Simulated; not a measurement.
## Relaxing an invented SiTe2 structure

Level of theory: DFT PBE, scalar-relativistic, plane waves, PAW. Cutoff 420 eV, Gaussian smearing, Γ-centred meshes. Cell and atoms relax first on a coarse mesh and then on a finer one. In between, the cell is made exact in the group found at 0.06 Å. In metals the finer mesh still leaves noise of several meV/atom or more. The steps can't lower the symmetry of their start. No spin polarisation.

The guess for SiTe2 was made by a generator: random cell by space group and Wyckoff sites (P-6m2, No. 187). The dimensions are guesses.

```yaml
crystal:
  lattice:
    - [5.49275, 0.00000, 0.00000]
    - [-2.74638, 4.75686, 0.00000]
    - [0.00000, 0.00000, 4.71301]
  atoms:
    - { symbol: Si, position: [0.66667, 0.33333, 0.50000] }
    - { symbol: Te, position: [0.33333, 0.66667, 0.75551] }
    - { symbol: Te, position: [0.33333, 0.66667, 0.24449] }
```

Formation energies are uncorrected and refer to the elements' standard structures at the same level.

**Question.** Describe the relaxed structure.

**Answer.** The symmetry stays P-6m2 (No. 187). The volume per atom shrinks by 25.9 %, from 41.0 to 30.4 Å³. The shortest distance goes from 2.30 Å (Te–Te) to 2.91 Å (Si–Te). The ratio c/a of the conventional cell changes by a factor of 1.82. The energy falls by about 1.9 eV/atom (the start's value is from the coarse mesh). Conventional cell: a = 4.068 Å, c = 6.367 Å. Around Si lie 6 Te at 2.91 Å; Te is surrounded by 3 Si at 2.91 Å, 1 Te at 2.95 Å and 1 Te at 3.42 Å.

```xyz
3
Lattice="4.0677 0.0000 0.0000 -2.0339 3.5228 0.0000 0.0000 0.0000 6.3666" Properties=species:S:1:pos:R:3 pbc="T T T"
Si    2.0339    1.1743    3.1833
Te    0.0000    2.3485    4.8936
Te    0.0000    2.3485    1.4730
```

**Question.** Give its energy and gap.

**Answer.**

* Formation energy: +0.28 eV/atom
* Gap on the 12×12×8 mesh of the 3-atom cell: 0 eV (a metal)

It can't be a ground state, since the elements alone are lower.

The last run used Gaussian smearing of 0.10 eV. Spin–orbit coupling, which can matter for Te, is left out. The reference form of Te is held partly by dispersion forces, which this level lacks. A structure relaxed within its symmetry needn't be a true minimum.

Wall times with 3 atoms in the input, where recorded: PBE single point, 4.2 s; PBE cell relaxation (2 runs), 60 to 80 s each. They ran on one thread of AMD EPYC 7B13 (Zen 3). Launch command: `dft run input.yaml --threads 1 --pin off --max-ram 2560MiB --backend cpu --events-out ev --progress --plain --runs-dir out`. This isn't a like-for-like benchmark. The hosts were shared with other jobs. The program was a development build.
